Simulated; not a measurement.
**CdSe with Sn replacing Cd: Gradients around a point defect**

Defect: Sn replacing Cd, neutral cell, 32 atoms; a supercell of CdSe (wurtzite type, P6_3mc) built from a COD entry, with the ions relaxed around the defect (PBE).

```cif
data_Cd15SnSe16
_symmetry_space_group_name_H-M 'P3m1'
_symmetry_Int_Tables_number 156
_cell_length_a 8.6000
_cell_length_b 8.6000
_cell_length_c 14.0400
_cell_angle_alpha 90.000
_cell_angle_beta 90.000
_cell_angle_gamma 120.000
loop_
_atom_site_label
_atom_site_type_symbol
_atom_site_symmetry_multiplicity
_atom_site_Wyckoff_symbol
_atom_site_fract_x
_atom_site_fract_y
_atom_site_fract_z
Sn Sn 1 a 0.0000 0.0000 0.0206
Cd2 Cd 1 a 0.0000 0.0000 0.4868
Cd3 Cd 3 d 0.0070 0.5035 0.9985
Cd4 Cd 3 d 0.9924 0.4962 0.5054
Cd9 Cd 3 d 0.1730 0.8270 0.2579
Cd10 Cd 3 d 0.1650 0.8350 0.7434
Cd15 Cd 1 c 0.6667 0.3333 0.2466
Cd16 Cd 1 c 0.6667 0.3333 0.7597
Se17 Se 1 a 0.0000 0.0000 0.2277
Se18 Se 1 a 0.0000 0.0000 0.6784
Se19 Se 3 d 0.0020 0.5010 0.1867
Se20 Se 3 d 0.9944 0.4972 0.6917
Se25 Se 3 d 0.1713 0.8287 0.4449
Se26 Se 3 d 0.1678 0.8322 0.9314
Se31 Se 1 c 0.6667 0.3333 0.4345
Se32 Se 1 c 0.6667 0.3333 0.9461
```

One atom of each set is listed.

Level of theory: DFT, r2SCAN, plane waves and PAW, scalar-relativistic, 500 eV cutoff, Γ-centred 3×3×2 k-points, Fermi–Dirac smearing 0.01 eV.

V_zz is the principal component of the electric field gradient with the largest magnitude, and η = (V_xx − V_yy)/V_zz.

The last gradient column comes from a run on the pure host: its own cell of 4 atoms at the same lattice, r2SCAN, 9×9×5 k-points, ions relaxed with PBE. Small differences can come from the two k-meshes.

(1) List the sites by distance from the defect with their parameters.

## Answers

(1) The run is not spin-polarised.

```tsv
site	atoms alike	distance (Å)	to the next image (Å)	V_zz (10²¹ V/m²)	η	V_zz (η) in the pure host
Sn	1	0.00	8.60	-4.00	0.00	Cd 0.11 (0.00)
Se26	3	2.80	6.67	-0.74	0.93	0.30 (0.00)
Se17	1	2.91	9.08	-11.92	0.00	0.30 (0.00)
Cd9	3	4.21	7.30	-2.59	0.52	0.11 (0.00)
Cd3	3	4.31	4.31	1.62	0.39	0.11 (0.00)
Cd10	3	4.60	7.65	3.09	0.18	0.11 (0.00)
Cd2	1	6.55	7.49	4.90	0.00	0.11 (0.00)
Se31	1	7.64	7.64	1.59	0.00	0.30 (0.00)
Cd4	3	8.05	8.05	0.97	0.62	0.11 (0.00)
```

The nearest sites are listed, then the nearest (where missing) and the farthest of each element, and those where the tensor moves most: 9 of 16 sites, with |V_zz| up to 2.21 on the others.

Against the pure host, among the host's own atoms, the gradient tensor moves most on Se17 at 2.91 Å, by 12.23 along its most changed direction (V_zz from 0.30 to -11.92); on Cd4, the farthest listed (8.05 Å), it moves by 1.03. On Se26, Cd9 and Cd4 the largest value lies along another axis than in the host, so the two V_zz can't be compared directly. On Se17 the defect's part outweighs the host's, and V_zz turns sign along the same axis.

The impurity has 4 Se at 2.80–2.91 Å. Its isomer shift, from the density at the nucleus and a line fitted to measured compounds (rms miss 0.14 mm/s), is 3.86 mm/s against SnO₂, with ΔE_Q = 0.33 mm/s.

The defect repeats with the cell of 32 atoms, so it feels its images. Cd3, Se31 and Cd4 lie about as near to a second image as to the first, so V_zz and η there (zeros too) aren't those beside a lone defect. The relaxation keeps the site symmetry 3m of the start, so the impurity can move only along its axis; a start off the site could end lower. Without spin–orbit coupling (the program notes it for Cd and Sn) the gradients can shift by some per cent, and by up to a factor of two as the program warns. With these PAW files V_zz is typically within 2 to 3 % of all-electron values, but misses above 10 % occur on Sn. With a gap of 0.4 eV on this mesh, small gradients can still move by 0.1 × 10²¹ V/m² or more as the k-mesh gets denser. Where η is near 1 the sign of V_zz means little.

Of two timed runs behind this (inputs of 4 to 32 atoms), the shorter took 88 s of wall time and the longer 3 min, on 1 to 4 threads of Arm Neoverse N1 or Arm Neoverse V2. Launch command of the longer: `dft run input.yaml --threads 4 --pin off --max-ram 8192MiB --backend cpu --events-out ev --progress --plain --runs-dir out`. The machines were shared, so the times are rough. The program was a development build.
